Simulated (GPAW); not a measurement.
A run of GPAW 26.7.0 is set up as follows.

run.py

```python
from ase.dft.bandgap import bandgap
from ase.io import read, write
from ase.units import GPa
from gpaw import GPAW, PW

atoms = read('ZrB.xyz')

calc = GPAW(mode=PW(800),
            xc='LDA',
            kpts={'size': (8, 8, 9), 'gamma': True},
            occupations={'name': 'fermi-dirac', 'width': 0.05},
            nbands=17,
            convergence={'density': 1e-05, 'energy': 1e-05},
            maxiter=150,
            txt='gpaw.txt')
atoms.calc = calc
energy = atoms.get_potential_energy()
forces = atoms.get_forces()
stress = atoms.get_stress()
calc.write('gs.gpw')
write('result.traj', atoms)
print(f'Energy: {energy:.6f} eV')
print('Forces (eV/A):')
print(forces.round(4))
print('Stress (GPa):', (stress / GPa).round(3))
print('Fermi level:', round(calc.get_fermi_level(), 4), 'eV')
print(f'Gap: {bandgap(calc)[0]:.4f} eV, direct: {bandgap(calc, direct=True)[0]:.4f} eV')

path = atoms.cell.bandpath('GXSYGZURTZ,YT,UX,SR', npoints=80, eps=1e-4)
bs_calc = calc.fixed_density(kpts=path, symmetry='off', nbands=27,
                             convergence={'bands': 'CBM+6.0', 'eigenstates': 1e-6}, txt='bands.txt')
bs = bs_calc.band_structure()
bs.write('bs.json')
print(f'Gap on the path: {bandgap(bs_calc)[0]:.4f} eV')
```

Contents of ZrB.xyz:

```xyz
2
Lattice="3.3062878900 0.0000000000 0.0000000000 0.0000000000 3.3548418900 0.0000000000 0.0000000000 0.0000000000 2.9433425900" Properties=species:S:1:pos:R:3 pbc="T T T"
Zr     0.0000000000      1.6774209450      0.4209572693
B      1.6531439450      0.0000000000      2.2618614146
```

Potentials or basis: the program's PAW data sets (release 1.2.1) made for this functional, pw.

The run is started by

```bash
$ OMP_NUM_THREADS=1 python run.py
```

Question: Predict the band gap along the path.

Answer: None (metal or under the smearing width).

Question: Estimate the largest force.

Answer: 0.112 eV/Å.

Question: Estimate the pressure.

Answer: -22.7 GPa.

Stress tensor (GPa, compression positive):
```
-22.58   0.00   0.00
  0.00 -21.57   0.00
  0.00   0.00 -23.95
```

The LDA band structure behind this (2 atoms in its input) took 84 s of wall time on one thread of Arm Neoverse V1. The host was shared, so the time is rough.
